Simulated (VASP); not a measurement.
# HfB3 (Pm-3m) in VASP: further runs

The runs below take HfB3 through single point, relaxation of cell and atoms, with PBE.

Program: VASP 6.6.1. These are calculated values, not measurements. Logs are shortened: lines on timing, memory, paths and dates and some standing lists are left out, and cuts for length are marked.

## 1. The structure

It takes space group Pm-3m (No. 221, cubic). The conventional cell has a = 3.392 Å, b = 3.392 Å, c = 3.392 Å, α = 90.00°, β = 90.00°, γ = 90.00°. Around Hf (site symmetry m-3m) lie 12 B at 2.40 Å. B (site symmetry 4/mmm) is surrounded by 4 Hf at 2.40 Å and 8 B at 2.40 Å.

The cell comes from a database or a generator and needn't be the stable form of this composition.

## 2. Single point, PBE

The input, INCAR:

```
SYSTEM = HfB3
  PREC = Accurate
  ENCUT = 520
  EDIFF = 1E-7
  ISMEAR = 0
  SIGMA = 0.1
  LREAL = .FALSE.
  LASPH = .TRUE.
  NELM = 100
  ALGO = Normal
  ISIF = 2
  LWAVE = .FALSE.
  LCHARG = .FALSE.
  GGA = PE
  NBANDS = 18
```

The input, KPOINTS:

```
Automatic mesh
0
G
  12 12 12
  0 0 0
```

The input, POSCAR:

```
HfB3
1.0
    3.3915342434      0.0000000000      0.0000000000
    0.0000000000      3.3915342434      0.0000000000
    0.0000000000      0.0000000000      3.3915342434
Hf B
1 3
Direct
    0.0000000000      0.0000000000      0.0000000000
    0.5000000000      0.5000000000      0.0000000000
    0.5000000000      0.0000000000      0.5000000000
    0.0000000000      0.5000000000      0.5000000000
```

Potentials or basis: VASP PAW PBE potentials, release 64 (Hf_pv, B).

Launch:

```sh
> cat potpaw_PBE.64/Hf_pv/POTCAR potpaw_PBE.64/B/POTCAR > POTCAR
> mpirun -np 1 vasp_std > vasp.out
```

OUTCAR:

```text
SYSTEM = HfB3
   PREC = Accurate
   ENCUT = 520
   EDIFF = 1E-7
   ISMEAR = 0
   LREAL = .FALSE.
   LASPH = .TRUE.
   NELM = 100
   ISIF = 2
   GGA = PE

 ion  position               nearest neighbor table
   1  0.000  0.000  0.000-   2 2.40   3 2.40   4 2.40   3 2.40   4 2.40   2 2.40   4 2.40   4 2.40
                             2 2.40   3 2.40   3 2.40   2 2.40
   2  0.500  0.500  0.000-   1 2.40   1 2.40   1 2.40   1 2.40
   3  0.500  0.000  0.500-   1 2.40   1 2.40   1 2.40   1 2.40
   4  0.000  0.500  0.500-   1 2.40   1 2.40   1 2.40   1 2.40

  LATTYP: Found a simple cubic cell.
 ALAT       =     3.3915342434

  Lattice vectors:

 A1 = (   3.3915342434,   0.0000000000,   0.0000000000)
 A2 = (   0.0000000000,   3.3915342434,   0.0000000000)
 A3 = (   0.0000000000,   0.0000000000,   3.3915342434)

Analysis of symmetry for initial positions (statically):
=====================================================================
 Subroutine PRICEL returns:
 Original cell was already a primitive cell.

 Routine SETGRP: Setting up the symmetry group for a
 simple cubic supercell.

 Subroutine GETGRP returns: Found 48 space group operations
 (whereof 48 operations were pure point group operations)
 out of a pool of 48 trial point group operations.

The static configuration has the point symmetry O_h .

Analysis of symmetry for dynamics (positions and initial velocities):
=====================================================================
 Subroutine PRICEL returns:
 Original cell was already a primitive cell.

 Routine SETGRP: Setting up the symmetry group for a
 simple cubic supercell.

 Subroutine GETGRP returns: Found 48 space group operations
 (whereof 48 operations were pure point group operations)
 out of a pool of 48 trial point group operations.

The dynamic configuration has the point symmetry O_h .

 Subroutine INISYM returns: Found 48 space group operations
 (whereof 48 operations are pure point group operations),
 and found     1 'primitive' translations

----------------------------------------------------------------------------------------

                                     Primitive cell

  volume of cell :      39.0111

  direct lattice vectors                    reciprocal lattice vectors
     3.391534243  0.000000000  0.000000000     0.294851807  0.000000000  0.000000000
     0.000000000  3.391534243  0.000000000     0.000000000  0.294851807  0.000000000
     0.000000000  0.000000000  3.391534243     0.000000000  0.000000000  0.294851807

  length of vectors
     3.391534243  3.391534243  3.391534243     0.294851807  0.294851807  0.294851807

  position of ions in fractional coordinates (direct lattice)
     0.000000000  0.000000000  0.000000000
     0.500000000  0.500000000  0.000000000
     0.500000000  0.000000000  0.500000000
     0.000000000  0.500000000  0.500000000

  ion indices of the primitive-cell ions
   primitive index   ion index
                 1           1
                 2           2
                 3           3
                 4           4

----------------------------------------------------------------------------------------

 KPOINTS: Automatic mesh

Automatic generation of k-mesh.
 Grid dimensions read from file:
 generate k-points for:   12   12   12

 Generating k-lattice:

  Cartesian coordinates                     Fractional coordinates (reciprocal lattice)
     0.024570984  0.000000000  0.000000000     0.083333333  0.000000000  0.000000000
     0.000000000  0.024570984  0.000000000     0.000000000  0.083333333  0.000000000
     0.000000000  0.000000000  0.024570984     0.000000000  0.000000000  0.083333333

  Length of vectors
     0.024570984  0.024570984  0.024570984

  Shift w.r.t. Gamma in fractional coordinates (k-lattice)
     0.000000000  0.000000000  0.000000000

 Subroutine IBZKPT returns following result:
 ===========================================

 Found     84 irreducible k-points:

 Following reciprocal coordinates:
            Coordinates               Weight
  0.000000  0.000000  0.000000      1.000000
  0.083333  0.000000  0.000000      6.000000
  0.166667  0.000000  0.000000      6.000000
  0.250000  0.000000  0.000000      6.000000
  0.333333  0.000000  0.000000      6.000000
  0.416667  0.000000  0.000000      6.000000
[... 16 lines left out ...]
  0.333333  0.333333  0.000000     12.000000
  0.416667  0.333333  0.000000     24.000000
 [... further k-points ...]
   k-points           NKPTS =     84   k-points in BZ     NKDIM =     84   number of bands    NBANDS=     18
   number of dos      NEDOS =    301   number of ions     NIONS =      4
   total plane-waves  NPLWV =  21952
   dimension x,y,z NGX =    28 NGY =   28 NGZ =   28
   dimension x,y,z NGXF=    56 NGYF=   56 NGZF=   56
   ions per type =               1   3
   NGX,Y,Z   is equivalent  to a cutoff of  13.73, 13.73, 13.73 a.u.
   NGXF,Y,Z  is equivalent  to a cutoff of  27.45, 27.45, 27.45 a.u.
 SYSTEM =  HfB3
   PREC   = accura    normal or accurate (medium, high low for compatibility)
   ISTART =      0    job   : 0-new  1-cont  2-samecut
   ICHARG =      2    charge: 1-file 2-atom 10-const
   ISPIN  =      1    spin polarized calculation?
   LNONCOLLINEAR =      F non collinear calculations
   LSORBIT =      F    spin-orbit coupling
   LASPH  =      T    aspherical Exc in radial PAW
   ENCUT  =  520.0 eV  38.22 Ry    6.18 a.u.   6.31  6.31  6.31*2*pi/ulx,y,z
   NELM   =    100;   NELMIN=  2; NELMDL= -5     # of ELM steps
   EDIFF  = 0.1E-06   stopping-criterion for ELM
   LREAL  =      F    real-space projection
   EDIFFG = 0.1E-05   stopping-criterion for IOM
   NSW    =      0    number of steps for IOM
   IBRION =     -1    ionic relax: 0-MD 1-quasi-New 2-CG
   NFREE  =      0    steps in history (QN), initial steepest desc. (CG)
   ISIF   =      2    stress and relaxation
   ISYM   =      2    0-nonsym 1-usesym 2-fastsym
   POTIM  = 0.5000    time-step for ionic-motion
   TEBEG  =    0.0;   TEEND  =   0.0 temperature during run
   PSTRESS=    0.0 pullay stress
   NELECT =      19.0000    total number of electrons
   NUPDOWN=      -1.0000    fix difference up-down
   EMIN   =  10.00;   EMAX   =-10.00  energy-range for DOS
   EFERMI =   0.00;   METHOD = LEGACY
   ISMEAR =     0;   SIGMA  =   0.10  broadening in eV -4-tet -1-fermi 0-gaus
   EFERMI_NEDOS =   21; number of points for ismear=-14 and -15
   IALGO  =     38    algorithm
   IMIX   =      4    mixing-type and parameters
     AMIX     =   0.40;   BMIX     =  1.00
     AMIX_MAG =   1.60;   BMIX_MAG =  1.00
  volume/ion in A,a.u.               =       9.75        65.82
  Fermi-wavevector in a.u.,A,eV,Ry     =   1.288041  2.434045 22.572755  1.659051
  Thomas-Fermi vector in A             =   2.420019
   LORBIT       =      0    0 simple, 1 ext, 2 COOP (PROOUT), +10 PAW based schemes
   GGA     = PE    functional components
   LHFCALC =     F    Hartree Fock is set to
   AEXX    =    0.0000 exact exchange contribution
   IVDW    =     0    specifies the selected vdW correction
   LEPSILON=     F    determine dielectric tensor
   LRPA    =     F    only Hartree local field effects (RPA)
 non-spin polarized calculation
 Gauss-broadening in eV      SIGMA  =   0.10
  energy-cutoff  :      520.00
  volume of cell :       39.01
 maximum number of plane-waves:      1068
 NGX is ok and might be reduce to    28
   NGX = 13   NGY = 13   NGZ = 13

 number of electron      19.0000004 magnetization

 Free energy of the ion-electron system (eV)
  ---------------------------------------------------
  ext. energy  EPLUGINS =         0.00000000
  ---------------------------------------------------
  free energy    TOTEN  =       -28.21157057 eV

  energy without entropy =      -28.20375512  energy(sigma->0) =      -28.20766284

 E-fermi :   7.1669     XC(G=0): -12.3086

 val. band max:        7.1558760082   @ k =   0.1667   0.1667   0.0833
 cond. band min:       7.1737629933   @ k =   0.5000   0.2500   0.1667
 fundamental gap:      0.0178869852
 Fermi energy:         7.1668673760

 k-point     1 :       0.0000    0.0000    0.0000
  band No.  band energies     occupation
      1     -22.7663      2.00000
      2     -22.7663      2.00000
      3     -22.7663      2.00000
      4      -6.3455      2.00000
      5       2.2200      2.00000
      6       2.2200      2.00000
[... 10 lines left out ...]
     17      13.8630      0.00000
     18      13.8630      0.00000

 k-point     2 :       0.0833    0.0000    0.0000
  band No.  band energies     occupation
      1     -22.7890      2.00000
      2     -22.7637      2.00000
      3     -22.7637      2.00000
      4      -6.2413      2.00000
      5       1.8235      2.00000
      6       2.2693      2.00000
[... 10 lines left out ...]
     17      13.9220      0.00000
     18      14.2703      0.00000

 k-point     3 :       0.1667    0.0000    0.0000
  band No.  band energies     occupation
      1     -22.8501      2.00000
      2     -22.7564      2.00000
      3     -22.7564      2.00000
      4      -5.9358      2.00000
      5       0.9691      2.00000
      6       2.4135      2.00000
[... 10 lines left out ...]
     17      14.0104      0.00000
     18      14.1838      0.00000

 k-point     4 :       0.2500    0.0000    0.0000
  band No.  band energies     occupation
      1     -22.9323      2.00000
      2     -22.7464      2.00000
      3     -22.7464      2.00000
      4      -5.4481      2.00000
      5      -0.0504      2.00000
      6       2.6386      2.00000
[... 375 lines left out ...]
      4      -2.9148      2.00000
      5      -2.1903      2.00000
      6       1.2826      2.00000
[... 10 lines left out ...]
     17      14.7628      0.00000
     18      16.7421      0.00000

 k-point    23 :       0.3333    0.3333    0.0000
  band No.  band energies     occupation
      1     -22.9812      2.00000
      2     -22.9761      2.00000
      3     -22.7080      2.00000
      4      -3.5835      2.00000
      5      -0.7819      2.00000
      6       0.3944      2.00000
[... 10 lines left out ...]
     17      15.1779      0.00000
     18      16.7626      0.00000

 k-point    24 :       0.4167    0.3333    0.0000
  band No.  band energies     occupation
      1     -23.0359      2.00000
      2     -22.9702      2.00000
      3     -22.7010      2.00000
      4      -3.0921      2.00000
      5      -1.2112      2.00000
      6       0.5287      2.00000
[... 10 lines left out ...]
     17      15.7823      0.00000
     18      16.3526      0.00000

 [... further k-points ...]
[... 5 lines left out ...]
  --------------------------------------------------------------------------------------
  -------------------------------------------------------------------------------------
  Total        0.2201465      0.2201465      0.2201465     -0.0000000     -0.0000000     -0.0000000
  in kB        9.0413583      9.0413583      9.0413583     -0.0000000     -0.0000000     -0.0000000
  external PRESSURE =       9.0413583 kB  Pullay stress =       0.0000000 kB

 VOLUME and BASIS-vectors are now :
 -----------------------------------------------------------------------------
  energy-cutoff  :      520.00
  volume of cell :       39.01
      direct lattice vectors                 reciprocal lattice vectors
     3.391534243  0.000000000  0.000000000     0.294851807  0.000000000  0.000000000
     0.000000000  3.391534243  0.000000000     0.000000000  0.294851807  0.000000000
     0.000000000  0.000000000  3.391534243     0.000000000  0.000000000  0.294851807

 POSITION                                       TOTAL-FORCE (eV/Angst)
 -----------------------------------------------------------------------------------
      0.00000      0.00000      0.00000         0.000000      0.000000      0.000000
      1.69577      1.69577      0.00000         0.000000      0.000000      0.000000
      1.69577      0.00000      1.69577         0.000000      0.000000      0.000000
      0.00000      1.69577      1.69577         0.000000      0.000000      0.000000
 -----------------------------------------------------------------------------------
    total drift:                               -0.000000     -0.000000     -0.000000

  FREE ENERGIE OF THE ION-ELECTRON SYSTEM (eV)
  ---------------------------------------------------
  free  energy   TOTEN  =       -28.2115705703 eV

  energy  without entropy=      -28.2037551180  energy(sigma->0) =      -28.20766284
```

It took 44 s on 1 thread of Intel Xeon Platinum 8488C (Sapphire Rapids), shared host; peak memory 0.19 GiB.

What came out:

| Property | Result |
| --- | --- |
| Free energy | -28.2116 eV |
| Pressure | 0.9 GPa |
| Band gap on the k mesh | none (metal or under the smearing width) |

Levels at points of the mesh, in eV from the Fermi level:
```
           k point  band 6  band 7  band 8  band 9  band 10  band 11  band 12  band 13
(0.00, 0.00, 0.00)   -4.95   -3.20   -3.20   -3.20     2.77     2.77     2.77     2.83
(0.50, 0.00, 0.00)   -4.16   -4.16   -3.89   -0.75     0.65     0.65     2.58     2.81
(0.50, 0.50, 0.00)   -6.97   -6.97   -2.62   -2.62     0.80     1.12     2.94     2.94
(0.50, 0.50, 0.50)   -7.51   -6.58   -3.79   -3.79    -3.79     5.32     5.33     5.33
```

[end of part 1 of 3]
